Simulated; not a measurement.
Method: DFT PBE, scalar-relativistic, plane waves, PAW. All cells share a 420 eV cutoff and Γ-centred k meshes spaced at most about 0.3 Å⁻¹ (about 0.25 or finer for metals, 2π included). Collinear spin in cells that started with moments and kept them past the coarse steps, no spin elsewhere.

Temperature and zero-point effects are left out.

Compare these two cells of YReF₃, each relaxed at this level.

1. (site moments Re 4.2 μB)

Space group Pm-3m (No. 221). a = 4.514 Å, b = 4.514 Å, c = 4.514 Å, α = 90.00°, β = 90.00°, γ = 90.00°
```json
{"atom": "Y", "site": "1b", "symmetry": "m-3m", "x": "0.5000", "y": "0.5000", "z": "0.5000"}
{"atom": "Re", "site": "1a", "symmetry": "m-3m", "x": "0.0000", "y": "0.0000", "z": "0.0000"}
{"atom": "F", "site": "3c", "symmetry": "4/mm.m", "x": "0.5000", "y": "0.5000", "z": "0.0000"}
```

2. (no spin)

Space group P4mm (No. 99). a = 3.469 Å, b = 3.469 Å, c = 5.495 Å, α = 90.00°, β = 90.00°, γ = 90.00°
| atom | site | symmetry | x | y | z |
| --- | --- | --- | --- | --- | --- |
| Y | 1a | 4mm | 0.0000 | 0.0000 | 0.9630 |
| Re | 1b | 4mm | 0.5000 | 0.5000 | 0.3532 |
| F | 1b | 4mm | 0.5000 | 0.5000 | 0.9823 |
| F | 2c | 2mm. | 0.5000 | 0.0000 | 0.6717 |

Task: Which form is favoured at zero pressure, and by what margin per atom?

Result: Cell 1 is lower, by 54 meV/atom. Cell 1 has the cubic perovskite type, space group Pm-3m (No. 221), 18.4 Å³/atom and no gap on its mesh; cell 2 has space group P4mm (No. 99), 13.2 Å³/atom and no gap. Counting F atoms around Re and Y (those within 1.25 times the shortest such distance or 1.15 times the sum of covalent radii; a plus sign parts nearer from farther groups; the shortest distance is added where it is long for a bond), cell 1 has Y 6, Re 12 from 3.2 Å and cell 2 has Y 8, Re 1+4. Their magnetic states differ too, which can make part of the margin. The lower one is the more open, so pressure narrows the difference. In cell 1, Y is surrounded by 6 F at 2.26 Å; Re has 12 F at 3.19 Å (long contacts); F is surrounded by 2 Y at 2.26 Å, 4 Re at 3.19 Å and 8 F at 3.19 Å. In cell 2, Y has 8 F at 2.36–2.46 Å and 4 Re at 3.26 Å; Re has 1 F at 2.04 Å, 4 F at 2.46 Å and 4 Y at 3.26 Å; around F on a site of symmetry 4mm lie 1 Re at 2.04 Å, 4 F at 2.43 Å and 4 Y at 2.46 Å; 1 more site not described. Both come from invented guesses.

These runs have no spin–orbit coupling, which can matter for Re. In P4mm an odd number of electrons in the primitive cell allows no gap without spin; a larger cell or a magnetic state could open one. Another magnetic order may lie lower. Cells relaxed within their symmetry can be saddle points.

Of two of the runs behind this (PBE cell relaxation; inputs of 5 atoms), the shorter needed 18 s of wall time and the longer 1.7 min, on one thread of Intel Xeon 6975P-C (Granite Rapids). Launch command: `dft run input.yaml --threads 1 --pin off --max-ram 2560MiB --backend cpu --events-out ev --progress --plain --runs-dir out`. The hosts were shared, so the times are rough. The program was a development build.
